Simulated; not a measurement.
Ionic part of the dielectric constant of CsI, mode by mode

These are results of DFT PBE+D3(BJ), scalar-relativistic, plane waves, PAW, not measurements. Plane waves to 420 eV; Γ-centred k mesh 6×6×6; fixed occupations. No spin polarisation. Phonons by linear response, acoustic sum rule imposed.

Symmetry: Fm-3m, No. 225, cubic system. Conventional cell: a = 7.740 Å, b = 7.740 Å, c = 7.740 Å, α = 90.00°, β = 90.00°, γ = 90.00°. Cs (site symmetry m-3m) has 6 I at 3.87 Å as nearest neighbours. I (site symmetry m-3m) has 6 Cs at 3.87 Å as nearest neighbours.

The cell is the ideal cubic rocksalt prototype; this isn't the usual structure of the compound. Spin–orbit coupling is left out, which matters for heavy elements.

The primitive cell has V = 115.92 Å³ and ε∞,yy = 2.771. Each polar mode adds Δε = (4.92064×10⁷/V)·S/ν² along y, with S its oscillator strength in e²/amu, ν in cm⁻¹ and V in Å³.

Task: From these modes, find each Δε and ε0,yy.
| ν (cm⁻¹) | S_yy (e²/amu) |
| --- | --- |
| 60.6 | 0.02306 |

Result:
| ν (cm⁻¹) | Δε |
| --- | --- |
| 60.6 | 2.67 |

The sum is 2.667, so ε0,yy = 5.44; the run's tensor has 5.44.

Task: Where do the longitudinal modes lie for a wave vector along y?

Result: At 85 cm⁻¹. The Lyddane–Sachs–Teller product Π(ν_LO/ν_TO)² = 1.96 matches ε0/ε∞ = 1.96.

Cost: 1 run of about 1.2 core-minutes, on Intel Xeon Processor @ 2.50GHz (Skylake/Cascade Lake) (shared hosts).